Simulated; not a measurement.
## Si started on a Ga site in zincblende GaAs, 64 atoms, charge +1

All numbers come from an electronic-structure code (PAW, plane waves, no spin–orbit coupling) at the single k point (¼, ¼, ¼) without its symmetry partners. The atoms were relaxed with PBEsol in a fixed cell; other functionals are single points on those atoms unless said otherwise. The valence top and gap of the host come from its small cell on a dense mesh, with the band extrema sought between the mesh points, lined up by the mean potential, PBEsol gap 0.42 eV, r²SCAN gap 0.99 eV. The charge correction uses an assumed dielectric constant of 12.9.

Cell: a = 11.320 Å, b = 11.320 Å, c = 11.320 Å, α = 90.00°, β = 90.00°, γ = 90.00°.

Nearest atoms after relaxation, from the placed atom (for vacancies from the middle of the vacant sites): As at 2.40 Å, As at 2.40 Å, As at 2.40 Å, As at 2.40 Å.

Chemical potentials μ are those of reference phases of the elements at zero temperature by the same functional (the usual solids, diamond for C, grey Sn, and the molecules H2, N2, O2, F2, Cl2, Br2 and S8).

```csv
functional,E(defect) − E(host) − Σ nμ + q·E_VBM (eV),monopole (eV),alignment (eV),formation energy at E_F = VBM (eV),moment (μB),"wall time, shared host"
PBEsol,0.35,0.14,-0.04,0.45,0 (no spin),4.5 s on NVIDIA GB200 (relaxation)
```

Q: Estimate the formation energy and moment that r²SCAN gives on these atoms.

A: 0.51 eV at E_F = VBM (0.40 eV before the monopole term 0.14 eV and the alignment -0.03 eV), moment 0 (no spin).

Q: How does the monopole term follow by hand for this cubic cell?

A: q²·α·e²/(4πε₀)/(2εL) with the Madelung constant α = 2.837 and e²/4πε₀ = 14.40 eV·Å: 1 × 2.837 × 14.40 / (2 × 12.9 × 11.320) = 0.14 eV.

r²SCAN one-electron levels near the gap (the ten most localised at most), from the host's valence top, not corrected for the charge's images:

```csv
level (eV),spin,filling,atoms sharing it,element of the atom with most weight
-0.26,both,2.00,52.2,spread
-0.26,both,2.00,52.2,spread
```

All elements are taken at their own reference at once; growth conditions shift these energies, within the limits that competing phases set.

One k point and a cell of this size can leave errors of several tenths of an eV in such numbers.
